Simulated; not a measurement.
Field gradients at the nuclei in Ag under strain

The cell is a structure deposited in the COD, relaxed with PBE at fixed cell and then changed (z stretched by 3 %, ions relaxed).

```cif
data_structure
_symmetry_space_group_name_H-M 'P 1'
_symmetry_Int_Tables_number 1
_cell_length_a 2.9300
_cell_length_b 2.9300
_cell_length_c 4.9337
_cell_angle_alpha 90.000
_cell_angle_beta 90.000
_cell_angle_gamma 120.000
_cell_volume 36.68
loop_
_atom_site_label
_atom_site_type_symbol
_atom_site_fract_x
_atom_site_fract_y
_atom_site_fract_z
_atom_site_occupancy
Ag1 Ag 0.33333 0.66667 0.25000 1
Ag2 Ag 0.66667 0.33333 0.75000 1
```

Atoms are numbered from 1 in the order listed; like atoms form one site, named after its first atom.

Level of theory: DFT, PBE, plane waves and PAW, scalar-relativistic, 420 eV cutoff, Γ-centred 18×18×10 k-points, Fermi–Dirac smearing 0.05 eV.

V_zz is the principal component of the electric field gradient with the largest magnitude, η = (V_xx − V_yy)/V_zz and C_Q = eQV_zz/h.

| site | atoms (order as listed) | first shell | V_xx, V_yy, V_zz (10²¹ V/m²) | η | C_Q (MHz) |
| --- | --- | --- | --- | --- | --- |
| Ag | 1, 2 | 12 Ag at 2.93–2.99 Å | -0.095, -0.095, 0.19 | 0.00 | – |

An axis of threefold or higher order runs through Ag, so V_zz lies along it and η is zero.

Ag has no stable isotope with a ground-state quadrupole moment in the table, so no C_Q is given.

With no gap above 0.1 eV, as in a metal, the gradients can converge slowly in k. Without spin–orbit coupling (the program notes it for Ag) the gradients can shift by some per cent, and by up to a factor of two, as the program warns.

Cost: the run behind this (2 atoms in its input) took 9.9 s of wall time on one thread of Intel Xeon 6975P-C (Granite Rapids), with a peak memory of 0.48 GiB. The command was `dft run input.yaml --threads 1 --pin off --max-ram 3072MiB --backend cpu --events-out ev --progress --plain --runs-dir out`. The host was shared, and the program was a development build.
